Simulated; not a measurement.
## Li2Se (antifluorite) under strain

Li2Se in the antifluorite structure, relaxed with r2SCAN in a plane-wave code. Space group Fm-3m (No. 225), cubic; a = 5.987 Å in the conventional setting, 17.88 Å³ an atom. Se has 8 Li at 2.59 Å; Li has 4 Se at 2.59 Å.

The axes x, y and z are those of this cell:
```
CELL_PARAMETERS angstrom
0.00000 2.99352 2.99352
2.99352 0.00000 2.99352
2.99352 2.99352 0.00000
ATOMIC_POSITIONS crystal
Se 0.00000 0.00000 0.00000
Li 0.25000 0.25000 0.25000
Li 0.75000 0.75000 0.75000
```

Unstrained: PBE gives an indirect gap of 2.974 eV, from Γ to X; the least direct gap is 3.418 eV at Γ. With r2SCAN the valence top lies at Γ and the conduction bottom at X, 3.478 eV higher; the smallest vertical gap, at Γ, is 4.096 eV. The HSE06 gap is indirect, 3.816 eV (Γ to X), below the direct gap of 4.382 eV at Γ. Meshes: PBE 8×8×8, r2SCAN 8×8×8, HSE06 6×6×6. Strains are changes of length per length, and xy shears are angles. After each strain the atoms were relaxed again with r2SCAN within the symmetry that the strain leaves, so tilts or polar shifts that break it weren't tested; points keep the names that they have in the unstrained zone. The values are computed, spin-unpolarised, and not measurements.

Changes of the least gap in eV (an overlap counts as a negative gap):

| strain | volume change (%) | space group | PBE | r2SCAN | HSE06 | energy rise, r2SCAN (meV/atom) |
| --- | --- | --- | --- | --- | --- | --- |
| uniaxial -5.08 % along [111] | -5.1 | R-3m | -0.216 | -0.220 | -0.218 | 11.6 |
| xy shear, engineering strain (angle) +2.93 % | 0.0 | Immm | -0.065 | -0.068 | – | 1.4 |

Uniaxial -5.08 % along [111], other directions held. HSE06: the gap goes from 3.816 to 3.598 eV (-0.218 eV); with r2SCAN the top three valence levels at Γ, degenerate before, become 1+2 from the top over 242 meV. Stress change with r2SCAN, compression positive: xx +2.07, yy +2.07, zz +2.07, xy +1.11, xz +1.11, yz +1.11 GPa.

Xy shear, engineering strain (angle) +2.93 %. r2SCAN: the gap goes from 3.478 to 3.410 eV (-0.068 eV); with r2SCAN the top three valence levels at Γ, degenerate before, become 1+1+1 from the top over 119 meV. Stress change with r2SCAN, compression positive: xx +0.02, yy +0.02, zz +0.02, xy -0.87 GPa.

The runs are scalar-relativistic, without spin-orbit coupling.

The meshes of the hybrids are coarse, so their gaps aren't converged to the digits shown.

The splittings at Γ are without spin-orbit coupling, which regroups them where it is of like size or larger.

Wall times with 3 atoms in the input: PBE single point (3 runs), 1.6 to 6.8 s each; r2SCAN single point (3 runs), 3 to 12 s each; HSE06 single point (2 runs), 74 s to 3.9 min each. They ran on 2 to 4 threads of Arm Neoverse V1 (where recorded). Launch command of the longest: `dft run input.yaml --threads 4 --pin off --max-ram 3686MiB --backend cpu --events-out ev --progress --plain --runs-dir out`. The times give a sense of scale, and aren't a controlled comparison. Some hosts were shared, and the program was a development build.
